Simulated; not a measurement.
All numbers below come from DFT PBE, scalar-relativistic, plane waves, PAW. Settings: cutoff 420 eV, Γ-centred meshes spaced at most about 0.3 Å⁻¹, and about 0.25 Å⁻¹ or finer for metals (2π included), Gaussian smearing. No spin polarisation in the final relaxations.

Each of these unrelaxed guesses is relaxed in cell and atoms within its symmetry. A guess keeps its type if space group and coordination stay and the shape of the cell changes little (axis ratios within about 15 %, angles within 6°); the volume may change.

1. Al3Sb2P

```cif
data_structure
_symmetry_space_group_name_H-M 'Cmmm'
_symmetry_Int_Tables_number 65
_cell_length_a 4.2369
_cell_length_b 14.2304
_cell_length_c 4.3843
_cell_angle_alpha 90.000
_cell_angle_beta 90.000
_cell_angle_gamma 90.000
_cell_volume 264.34
loop_
_atom_site_label
_atom_site_type_symbol
_atom_site_symmetry_multiplicity
_atom_site_Wyckoff_symbol
_atom_site_fract_x
_atom_site_fract_y
_atom_site_fract_z
_atom_site_occupancy
Al1 Al 2 c 0.50000 0.00000 0.50000 1
Al2 Al 4 i 0.00000 0.68500 0.00000 1
Sb1 Sb 4 j 0.00000 0.87500 0.50000 1
P1 P 2 a 0.00000 0.00000 0.00000 1
```

2. Zr2Ti3C5

```cif
data_structure
_symmetry_space_group_name_H-M 'I4/mmm'
_symmetry_Int_Tables_number 139
_cell_length_a 3.4141
_cell_length_b 3.4141
_cell_length_c 24.1412
_cell_angle_alpha 90.000
_cell_angle_beta 90.000
_cell_angle_gamma 90.000
_cell_volume 281.39
loop_
_atom_site_label
_atom_site_type_symbol
_atom_site_symmetry_multiplicity
_atom_site_Wyckoff_symbol
_atom_site_fract_x
_atom_site_fract_y
_atom_site_fract_z
_atom_site_occupancy
Zr1 Zr 4 e 0.00000 0.00000 0.20000 1
Ti1 Ti 4 e 0.50000 0.50000 0.10000 1
Ti2 Ti 2 a 0.00000 0.00000 0.00000 1
C1 C 4 e 0.50000 0.50000 0.20000 1
C2 C 4 e 0.50000 0.50000 0.40000 1
C3 C 2 b 0.50000 0.50000 0.00000 1
```

3. Mg2NiSe3 (collinear spin from parallel moments)

```cif
data_structure
_symmetry_space_group_name_H-M 'I4/mmm'
_symmetry_Int_Tables_number 139
_cell_length_a 3.9305
_cell_length_b 3.9305
_cell_length_c 16.6758
_cell_angle_alpha 90.000
_cell_angle_beta 90.000
_cell_angle_gamma 90.000
_cell_volume 257.63
loop_
_atom_site_label
_atom_site_type_symbol
_atom_site_symmetry_multiplicity
_atom_site_Wyckoff_symbol
_atom_site_fract_x
_atom_site_fract_y
_atom_site_fract_z
_atom_site_occupancy
Mg1 Mg 4 e 0.50000 0.50000 0.16667 1
Ni1 Ni 2 a 0.00000 0.00000 0.00000 1
Se1 Se 2 b 0.50000 0.50000 0.00000 1
Se2 Se 4 e 0.50000 0.50000 0.33333 1
```

Task: Which guesses survive the relaxation?

Result: Guesses 2 and 3 keep their type.

```
guess  kept  start group  end group  V start (Å³/atom)  V end  b/a and c/a, end over start  nearest neighbours start  nearest neighbours end
    1    no         Cmmm       Cmmm               22.0   22.2                   1.92, 1.01         Al 6/8, P 8, Sb 8       Al 4/6, P 4, Sb 8
    2   yes       I4/mmm     I4/mmm               14.1   11.4                   1.00, 0.99           C 6, Ti 6, Zr 6         C 6, Ti 6, Zr 6
    3   yes       I4/mmm     I4/mmm               21.5   19.1                   1.00, 0.98          Mg 6, Ni 6, Se 6        Mg 6, Ni 6, Se 6
```

Neighbours count within 15 % of an atom's shortest distance; end groups are read at 0.02 Å (0.05 Å in metals).

Spin–orbit coupling, which can matter for Sb, is left out. No Hubbard U is applied to the 3d shell of Ni. Trial moments died out on the coarse mesh in Mg2NiSe3 I4/mmm; another magnetic start might hold. Cells relaxed within their symmetry can be saddle points.

In counts of neighbours, a slash parts the counts of unlike sites.

Wall-clock times, where recorded: PBE single point (6 atoms), 49 s on one thread; PBE cell relaxation (3 runs, 6 to 10 atoms), 4.9 to 12 min each on 1 to 4 threads. They ran on various AMD EPYC, Arm Neoverse and Intel Xeon processors. Launch command of the longest: `dft run input.yaml --threads 1 --pin off --max-ram 2560MiB --backend cpu --events-out ev --progress --plain --runs-dir out`. This isn't a like-for-like benchmark. The hosts were shared, so the times are rough. The program was a development build.
